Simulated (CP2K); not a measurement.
# MoP: single point with PBE

MoP:

```
Mo P
1.0
     3.51880    0.00000    0.00000
     0.00000    3.51880    0.00000
     0.00000    0.00000    2.54139
Mo P
1 1
Direct
  0.50000 0.50000 0.50000
  0.00000 0.00000 0.50000
```

The cell was built by a generator and needn't be a form met in nature.

```json
{
 "Program": "CP2K 2026.2",
 "Task": "single point",
 "Functional": "PBE",
 "Potentials or basis": "POTENTIAL_UZH Mo GTH-PBE-q14, P GTH-PBE-q5; TZVP-MOLOPT-PBE-GTH basis",
 "Density cutoff": "6123 eV",
 "k mesh": "8 × 8 × 10",
 "Occupations": "fermi-dirac, width 0.05 eV",
 "Spin": "no spin polarisation"
}
```

```yaml
Pressure: 0.6 GPa
Band_gap_on_the_k_mesh: none (metal or under the smearing width)
Mulliken_charges: Mo +0.05; P -0.05 e
Hirshfeld_charges: Mo +0.13; P -0.13 e
```

Stress tensor (GPa, compression positive):
```
 1.12  0.00  0.00
 0.00  1.12  0.00
 0.00  0.00 -0.30
```

Levels at points of the mesh, in eV from the Fermi level:
```tsv
k point	band 6	band 7	band 8	band 9	band 10	band 11	band 12	band 13	band 14	band 15
(0.00, 0.00, 0.00)	-3.95	-3.94	-2.16	-2.16	-1.68	2.46	2.46	2.77	5.65	10.79
(0.00, 0.00, 0.50)	-6.45	-2.53	-2.53	-2.17	-0.71	0.62	0.62	4.55	7.30	11.13
(0.00, 0.50, 0.00)	-7.53	-5.32	-3.77	0.36	1.52	2.59	3.77	6.16	7.11	7.42
(0.00, 0.50, 0.50)	-7.12	-4.80	-3.53	-2.09	-0.32	1.21	1.39	7.13	7.49	8.37
(0.50, 0.50, 0.00)	-5.07	-5.07	-3.67	0.64	1.20	1.39	2.01	2.01	6.36	11.89
(0.50, 0.50, 0.50)	-5.18	-4.13	-4.13	-1.70	-1.70	1.32	1.94	3.44	7.37	9.01
```

It took 54 s on 1 thread of Arm Neoverse V2 (shared host), peak memory 0.3 GiB.

Caveat: Mulliken charges move with the basis; the basis of atomic orbitals isn't converged, which shifts pressures, moduli and gaps.
